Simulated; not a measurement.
Band structure of CuSe

```
Cu Se
1.0
     3.81273    0.00000    0.00000
    -1.90637    3.30192    0.00000
     0.00000    0.00000    6.60280
Cu Se
2 2
Direct
  0.33333 0.66667 0.00801
  0.66667 0.33333 0.50801
  0.33333 0.66667 0.36799
  0.66667 0.33333 0.86799
```

Atoms are numbered in the order listed.

The structure comes from a relaxation in the same program, started in the wurtzite type, and has space group P6_3mc. Whether it is a known phase or the ground state wasn't checked.

Theory: DFT, PBE, all-electron LAPW, scalar-relativistic.

Sampling and basis: a Γ-centred 10×10×5 k mesh, Fermi–Dirac smearing of 0.08 eV, basis error target 1 meV/atom, no spin polarisation.

Points in fractions of the reciprocal vectors of this cell: Γ (0, 0, 0), M (0.5, 0, 0), K (0.333, 0.333, 0), A (0, 0, 0.5), L (0.5, 0, 0.5), H (0.333, 0.333, 0.5). The path joins them by straight lines in the order Γ–M–K–Γ–A–L–H–A–L; legs that retrace an earlier one aren't tabulated. Energies are in eV from the Fermi level.

Question: Is there a gap?

Answer: none: bands cross the Fermi level, a metal.

Question: List the levels between -20 and 7.5 eV at the symmetry points.

Answer: 
Γ: -13.60, -12.83, -5.22, -3.78, -3.57 (×2), -3.40 (×2), -2.44 (×2), -2.33 (×2), -2.30, 0.27 (×2), 1.02, 1.29 (×2), 2.62, 4.25, 6.65, 7.14 (×2)
M: -12.70, -12.43, -4.97, -4.67, -3.76, -3.58, -3.52, -3.15, -2.54, -2.30, -2.26, -2.25, -2.08, -2.07, -1.84, -1.24, -0.65, 0.31, 4.52, 4.76, 5.44, 7.36
K: -12.47 (×2), -4.21 (×2), -4.06, -4.04, -3.61 (×2), -2.54, -2.46 (×2), -2.44, -2.07, -1.88 (×2), -1.13 (×2), -0.78, 4.30, 6.87 (×2)
A: -13.25 (×2), -4.42 (×2), -3.50 (×4), -2.38 (×4), -1.30 (×2), 0.75 (×4), 4.37 (×2), 7.34 (×2)
L: -12.56 (×2), -5.10 (×2), -3.50 (×2), -3.37 (×2), -2.29 (×2), -2.28 (×2), -2.20 (×2), -0.77 (×2), -0.49 (×2), 3.94 (×2), 5.86 (×2)
H: -12.47 (×2), -4.70 (×2), -4.05 (×2), -3.24 (×2), -2.48 (×2), -2.28 (×2), -2.06 (×2), -1.56 (×2), -0.56 (×2), 4.94 (×2), 6.44 (×2)

Run time: the run behind this (4 atoms in its input) needed 3.1 min (wall time) on one thread of Arm Neoverse V2, with a peak memory of 0.57 GiB. Launch command: `dft run input.yaml --threads 1 --pin off --max-ram 3072MiB --backend cpu --events-out ev --progress --plain --runs-dir out`. The host was shared, and the program was a development build.
